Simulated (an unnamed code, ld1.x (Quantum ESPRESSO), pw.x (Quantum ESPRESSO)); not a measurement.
molybdenum (Mo): does the TM potential hold in the solid?

Mo, norm-conserving Troullier–Martins (Kleinman–Bylander form), made with ld1.x (Quantum ESPRESSO) 7.5 (PBE, scalar-relativistic). Core [Kr], reference 4d4 5s2 5p0. Waves: 5s (bound): rc 2.52 bohr; 5p (bound, empty): rc 3.22 bohr; 4d (bound): rc 2.04 bohr. Local part: all-electron potential smoothed inside 3.18 bohr (lloc = -1). Core correction: Bessel-smoothed model core inside 1.85 bohr.

Atomic tests: cutoffs needed: 40 Ry and 45 Ry (the cutoffs (Ry, on a coarse ladder) from which the occupation-weighted sum of valence levels, in a spherical-Bessel basis at the reference potential, stays within 10 and 1 mRy of its value at 400 Ry); ghost test: no extra level below or beside the all-electron valence levels (s, p, d, f tested) (spherical-Bessel basis up to 400 Ry, 20 bohr box); configuration tests: 1 of 7 tests not solved or not reliable.

Crystal test: fcc Mo in pw.x 7.5, no spin, 14³ k-points, Fermi–Dirac smearing 0.01 Ry, cutoffs 55/220 Ry. The reference is all-electron LAPW (unnamed code) with the same functional, mesh and smearing; V0 and B0 come from Birch–Murnaghan fits to the pressures at five volumes. Errors are pseudo minus all-electron; Δ is the rms difference of the E(V) curves that follow from these fits, minima aligned, over ±6 % about the mean V0. Mesh and smearing are coarse, so the numbers serve the comparison and aren't converged zero-temperature values; the lattice is a test structure that the element need not adopt.

All-electron: a0 = 4.005 Å (V0 = 16.06 Å³/atom), B0 = 235.3 GPa.

Q: How far does the potential miss the all-electron equation of state?

A: mean pressure error (GPa): +6.95; a0 (Å): 4.041; a0 error (%): +0.91; B0 error (%): +0.2; Δ (meV/atom): 23.0. The largest radius (3.22 bohr) exceeds half the bond length (2.67 bohr), so the spheres overlap, which is one possible source of error among others. This is a poor potential for the solid. Atomic configuration tests: 1 of 7 tests not solved or not reliable.

```csv
V (Å³/atom),P all-electron (GPa),P pseudo (GPa)
15.226,13.93,22.41
15.626,6.76,14.39
16.027,0.44,7.30
16.428,-5.13,1.06
16.828,-10.04,-4.44
```

Q: At the middle volume, how do free energy and pressure move when the wave cutoff is lowered (ecutrho kept at four times it)?

A:

```
cutoff (Ry)  shift of F (meV/atom)  shift of P (GPa)
         25                +1877.4            -69.35
         33                 +249.8            -15.63
         44                   +3.3             -0.44
```

The run at the middle volume (104 k-points, 7 iterations) took about 5.7 s on one core of a shared host (Neoverse-V2, 192 threads, 742 GiB, load 44).
